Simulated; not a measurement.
Input

```yaml
crystal:
  lattice:
    - [0.0, 2.7169510735, 2.7169510735]
    - [2.7169510735, 0.0, 2.7169510735]
    - [2.7169510735, 2.7169510735, 0.0]
  atoms:
    - { symbol: Ir, position: [0.125, 0.125, 0.125] }
    - { symbol: Ir, position: [0.875, 0.875, 0.875] }
hamiltonian:
  xc: pbesol
  pseudopotentials:
    kind: paw
    paw:
      Ir: "pseudopotentials/Ir.paw"
basis:
  ecutwfc: 420
  fft_grid_basis: typed
kpoints:
  mp_grid: { grid: [11, 11, 11], shift: [0, 0, 0] }
magnetization:
  spin_polarized: false
scf:
  occupations: { method: fermi_dirac, width: 0.1 }
  lower_state_search: "off"
output:
  stress: true
```

Terminal output

```
Warning: the record states the generating functional pbe (its physics header spells it `PBE`), which answers neither for hamiltonian.xc's functional nor for the pbesol family's — results may be inconsistent (PPs are generated against a specific XC)
Engine: dft, aarch64-unknown-linux-gnu
Pseudopotentials: kind: paw
Pseudopotential: Ir, paw, valence charge 17, recommended cutoff 420 eV (normal) 
Functional definition: PBEsol
  exchange = pbesol_x
  correlation = pbesol_c
Crystal: 2 atoms, lattice volume = 40.112 Å³
Basis set: ecut = 420 eV, 749 PW (Γ)
Bands: 21, of which v1, the nominal top of the filled ones, is band 17 counted from 1 (16 counted from 0)
Symmetry: 48 space group operations
Space group: Fd-3m (ITA 227), of the structure as read, at distance tolerance 3.4e-5 Å
k-points: 56 of 1331
Non-local potential: Ir, projectors of the file, l = 0: 3, l = 1: 2, l = 2: 2, l = 3: 1
PAW form: soft (Blöchl's): semilocal exchange-correlation on the pseudo side does not see the compensation charge
PAW frozen core: Ir, regenerated for the run's functional, and the local potential with it (the file was generated under x = pbe(κ = 0.804, μ = 0.2195149727645171), c = pbe(β = 0.06672455060314922))
PAW one-centre angular grid: Ir, 590 points (default); XC on 64 Gauss nodes
Initial density: superposition of atomic densities (neutral atoms: chi_scale 0, normalization atom), corrected by the library's trained network
Initial wavefunctions: pseudopotential atomic-orbital guess
Functional: x = pbesol(κ = 0.804, μ = 0.12345679012345678), c = pbesol(β = 0.046)
SCF iter   1: F=—  HF=-23595.640249 eV  |F-HF|=—  |Δ(HF+E_count)|=         —  Δρ=9.35e-3  dr2=9.64e-3  ethr=1.77e-3  ⟨swp⟩=5.2  Hψ=4895  notcnv=0
SCF iter   2: F=—  HF=-23595.641499 eV  |F-HF|=—  |Δ(HF+E_count)|=   1.25e-3  Δρ=4.90e-3  dr2=2.53e-3  ethr=2.83e-5  ⟨swp⟩=2.0  Hψ=1859  notcnv=0
SCF iter   3: F=—  HF=-23595.642103 eV  |F-HF|=—  |Δ(HF+E_count)|=   6.04e-4  Δρ=4.94e-4  dr2=4.42e-5  ethr=7.45e-6  ⟨swp⟩=2.4  Hψ=1607  notcnv=0
SCF iter   4: F=—  HF=-23595.642159 eV  |F-HF|=—  |Δ(HF+E_count)|=   5.56e-5  Δρ=1.26e-4  dr2=4.40e-6  ethr=1.30e-7  ⟨swp⟩=2.0  Hψ=1635  notcnv=0
SCF iter   5: F=—  HF=-23595.642164 eV  |F-HF|=—  |Δ(HF+E_count)|=   5.36e-6  Δρ=2.85e-5  dr2=3.97e-7  ethr=1.30e-8  ⟨swp⟩=2.0  Hψ=1629  notcnv=0
SCF iter   6: F=-23595.642164 eV  HF=-23595.642164 eV  |F-HF|=6.75e-9  |Δ(HF+E_count)|=   1.25e-7  Δρ=6.33e-6  dr2=2.03e-8  ethr=2.94e-10  ⟨swp⟩=4.0  Hψ=3846  notcnv=0
SCF 1 converged in 6 iterations: F = -23595.642164 eV  dr2 = 2.03e-8
SCF converged after 6 iterations
Free energy (F): -23595.642164 eV
Harris-Foulkes:  -23595.642164 eV  (|F-HF|=6.75e-9)
Internal energy: -23595.582504 eV  (E = F + TS)
E sigma→0 (E₀):  -23595.612334 eV
Entropy (-TS):   -0.059660 eV (-29.830 meV/atom)
Fermi energy:    16.759709 eV
--- Per-component energies (eV) ---
  E_band       = -476.006256
  E_kinetic    = 1242.477818
  E_local      = -3512.722066  (includes V_loc(G=0)·N_el)
  E_nonlocal   = 155.733009
  E_hartree    = 1352.236008
  E_xc         = -529.726228
  E_vxc        = -595.059641  (∫ρ·V_xc dr)
  E_paw        = -18178.688379  (= ΣΔE_a)
  E_vpaw       = -470.915612  (= ΣTr[D̂ρ^β])
  E_aug_tail   = 0.000120  (compensation charges beyond the density's cutoff)
  E_ewald      = -4125.423355
  E_core_change = 0.530570  (= ΣΔE_core)
  E_smearing   = -0.059660  (= −TS)
  E_closure    = 0.000000  (closes the sum)
  Σ components = -23595.642164   (vs F -23595.642164, Δ=0.00e0)
--- Stress (GPa, compression-positive) ---
        9.118712       0.000000       0.000000
       -0.000000       9.118712       0.000000
       -0.000000      -0.000000       9.118712
  P = ⅓ Tr σ = 9.1187 GPa (91.187 kbar)
```

The PBEsol equation of state behind this (2 atoms in its input) needed 0.93 s of wall time on 2 threads (processor not recorded). The program was a development build.
